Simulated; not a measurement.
CsCl-type YSi

Level of theory: DFT, PBE, scalar-relativistic, no spin polarisation; plane waves to 420 eV with PAW datasets, Γ-centred 10×10×10 mesh, 0.05 eV Gaussian smearing; PAW files: the program's generated set soft_2.

```
Y Si
1.0
     3.54036    0.00000    0.00000
     0.00000    3.54036    0.00000
     0.00000    0.00000    3.54036
Y Si
1 1
Direct
  0.00000 0.00000 0.00000
  0.50000 0.50000 0.50000
```

The structure was built from a prototype; whether the compound forms in it isn't claimed.

Problem. Which orbitals carry the states at the Fermi level, and how many states are there?

Solution. Within 0.1 eV of it: Si 3p 47 %, Y 4d 46 % (shares among the projected shells; no valence p shell of Y is among them). The Fermi level sits on a steep edge: the density of states is 1.7, 2.3 and 2.7 states/eV per cell at −0.1, 0 and +0.1 eV.

Density of states (tetrahedra, averaged over 0.5 eV; states/eV per cell of 2 atoms; energy in eV from the Fermi level):

```tsv
E (eV)	DOS
-7.60	1.34
-7.10	1.09
-6.60	0.30
-6.10	0.11
-5.60	0.03
-5.10	0.00
-4.60	0.19
-4.10	0.41
-3.60	0.96
-3.10	1.99
-2.60	1.24
-2.10	1.26
-1.60	1.04
-1.10	1.04
-0.60	0.90
-0.10	1.81
0.40	2.56
0.90	1.91
1.40	0.63
1.90	1.79
2.40	2.02
2.90	1.21
3.40	1.24
3.90	1.60
4.40	1.33
4.90	1.89
5.40	2.09
5.90	1.77
```

The calculation's cell holds 15 valence electrons, an odd number. Without magnetic order each band takes two, so one stays part-filled and the crystal must be a metal. (Only strong correlation, outside this picture, could make a Mott insulator of it.)

Spin polarisation wasn't tried. A displaced or strained copy of the relaxed cell lay 3.2 meV/atom lower, so the structure isn't a true minimum at this level, unless the mesh, which matters in a metal, makes it so.

Cost: 4 timed runs behind this (PBE single point; inputs of 2 atoms) needed 2.3 to 10 s of wall time each, on 2 threads of Arm Neoverse V2. Launch command: `dft run input.yaml --threads 2 --pin off --max-ram 2662MiB --backend cpu --events-out ev --progress --plain --runs-dir out`. The hosts were shared, so the times are rough. The program was a development build.
